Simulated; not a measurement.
Ribbons are cut from the relaxed Te2Mo monolayer (P-6m2, bond 2.74 Å, gap on the mesh 1.08 eV); N counts dimer lines (armchair) or zigzag chains, and the edge energy is per length, the mean of both edges over the sheet.

Theory: DFT PBE, scalar-relativistic, plane waves, PAW.

Plane waves to 420 eV, a k mesh through Γ of 1×1×15 on the computed 12-atom cell and Gaussian smearing (0.05 eV); no spin polarisation.

Start (zigzag, N = 4):

```xyz
12
Lattice="19.3000 0.0000 0.0000 0.0000 12.9000 0.0000 0.0000 0.0000 3.5551" Properties=species:S:1:pos:R:3 pbc="T T T"
Mo    5.5449    6.4500    0.0000
Mo    8.6237    6.4500    1.7775
Mo   11.7025    6.4500    0.0000
Mo   14.7813    6.4500    1.7775
Te    4.5187    8.2579    1.7775
Te    7.5975    8.2579    0.0000
Te   10.6763    8.2579    1.7775
Te   13.7551    8.2579    0.0000
Te    4.5187    4.6421    1.7775
Te    7.5975    4.6421    0.0000
Te   10.6763    4.6421    1.7775
Te   13.7551    4.6421    0.0000
```

Task: What does the relaxation give?

Result: The free energy falls by 66 meV/atom.

* edge energy (eV/Å): 0.455
* period (Å): 3.498
* gap on the mesh (eV): 0.08

Relaxed structure:
```yaml
crystal:
  lattice:
    - [19.30000, 0.00000, 0.00000]
    - [0.00000, 12.90000, 0.00000]
    - [0.00000, 0.00000, 3.49847]
  atoms:
    - { symbol: Mo, position: [0.29188, 0.50000, 0.00000] }
    - { symbol: Mo, position: [0.44913, 0.50000, 0.50000] }
    - { symbol: Mo, position: [0.61860, 0.50000, 0.00000] }
    - { symbol: Mo, position: [0.72556, 0.50000, 0.50000] }
    - { symbol: Te, position: [0.22777, 0.62942, 0.50000] }
    - { symbol: Te, position: [0.39651, 0.64270, 0.00000] }
    - { symbol: Te, position: [0.55606, 0.63962, 0.50000] }
    - { symbol: Te, position: [0.72389, 0.66031, 0.00000] }
    - { symbol: Te, position: [0.22777, 0.37058, 0.50000] }
    - { symbol: Te, position: [0.39651, 0.35730, 0.00000] }
    - { symbol: Te, position: [0.55606, 0.36038, 0.50000] }
    - { symbol: Te, position: [0.72389, 0.33969, 0.00000] }
```

Spin-orbit coupling is left out, which matters for the bands of heavy elements. An odd mesh misses points on the zone edge, so a gap read on it can be too wide.

Gaps under about 0.2 eV rest on few k points and may close between them. Edges run without spin may have a lower magnetic state.

Time: 6.2 min on 4 threads of Intel(R) Xeon(R) Platinum 8259CL CPU @ 2.50GHz (Skylake/Cascade Lake), with other jobs on the host, peak memory 2.4 GiB.